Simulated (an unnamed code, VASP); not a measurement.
# CaSe in VASP and in the unnamed code

INCAR

```
PREC     = Accurate       # precision mode
ENCUT    = 600            # plane-wave cutoff, eV
EDIFF    = 1E-6           # SCF threshold, eV
ISMEAR   = 0              # smearing method
SIGMA    = 0.1            # smearing width, eV
LREAL    = False          # projectors in reciprocal space
LASPH    = True           # aspherical terms in the spheres
NELM     = 100            # most SCF steps
ALGO     = Normal         # electronic algorithm
ISIF     = 3              # what is computed and relaxed
LWAVE    = False          # write WAVECAR
LCHARG   = False          # write CHGCAR
GGA      = PE             # functional
IVDW     = 12             # dispersion correction
IBRION   = 2              # ionic algorithm
NSW      = 90             # ionic steps
EDIFFG   = -0.04          # ionic threshold
```

The input KPOINTS:

```
regular mesh
0
Gamma
  6 6 4
```

The input POSCAR:

```
CaSe
1.0
    2.1491672000     -3.7800000000      0.0000000000
    2.1491672000      3.7800000000      0.0000000000
    0.0000000000      0.0000000000      4.2983344000
Ca Se
1 1
Direct
    0.0000000000      0.0000000000      0.0000000000
    0.5000000000      0.5000000000      0.5000000000
```

Input for the unnamed code:

```yaml
crystal:
  lattice:
    - [2.1491672, -3.78, 0.0]
    - [2.1491672, 3.78, 0.0]
    - [0.0, 0.0, 4.2983344]
  atoms:
    - { symbol: Ca, position: [0.0, 0.0, 0.0] }
    - { symbol: Se, position: [0.5, 0.5, 0.5] }
basis:
  ecutwfc: 420
kpoints:
  mp_grid: { grid: [6, 6, 4] }
hamiltonian:
  xc: pbe
  dispersion: d3bj
scf:
  occupations: { method: gaussian, width: 0.1 }
  lower_state_search: "off"
output:
  forces: true
  stress: true
  eigenvalues: true
relax:
  adjacent_minimum: "off"
  f_tol: 0.04
  max_steps: 70
  cell: { stress_tol: 0.4 }
```

Alike in both runs: task relaxation of cell and atoms; functional PBE; dispersion D3(BJ); k mesh 6 × 6 × 4; occupations gaussian, width 0.1 eV; no spin polarisation.

|  | VASP | unnamed code |
| --- | --- | --- |
| version | VASP 6.6.1 | unnamed code |
| potentials or method | VASP PAW PBE potentials, release 64 (Ca_sv, Se) | scalar-relativistic, plane waves, PAW |
| plane-wave cutoff (eV) | 600 | 420 |
| valence electrons in the cell | 16 | 26 |

```csv
,VASP,unnamed code,unnamed code less VASP
"gap on the k mesh at the Fermi level, each at its own relaxed structure (eV)",0.77,0.74,-0.029
relaxed volume (Å³/atom),23.49,23.37,-0.117
relaxed cell length with the largest relative difference (Å),3.613,3.603,-0.0103
energy change over the relaxation (meV/atom),-263,-268,-4.5
```

The two sets of potentials don't hold the same shells in valence.

Caveats: the volume moved by over 15 % (VASP). As with any semilocal functional, this PBE gap is likely too small. A k mesh can miss the band edges.

Run times:

|  | VASP | unnamed code |
| --- | --- | --- |
| wall time | not given | 43 s |
| run on | 1 core | 1 thread |
| processor | Intel Xeon Platinum 8375C (Ice Lake) | AMD EPYC 7R43 (Zen 3) |
| launch command | `mpirun -np 1 vasp_std > vasp.out` | `dft run input.yaml --threads 1 --pin off --max-ram 2048MiB --backend cpu --events-out ev --progress --plain --runs-dir out` |

Each run was timed once on a host shared with other jobs, which can slow it. The unnamed code's time covers its whole relaxation, of 11 steps. The unnamed code was a development build. These times show the scale of the cost.
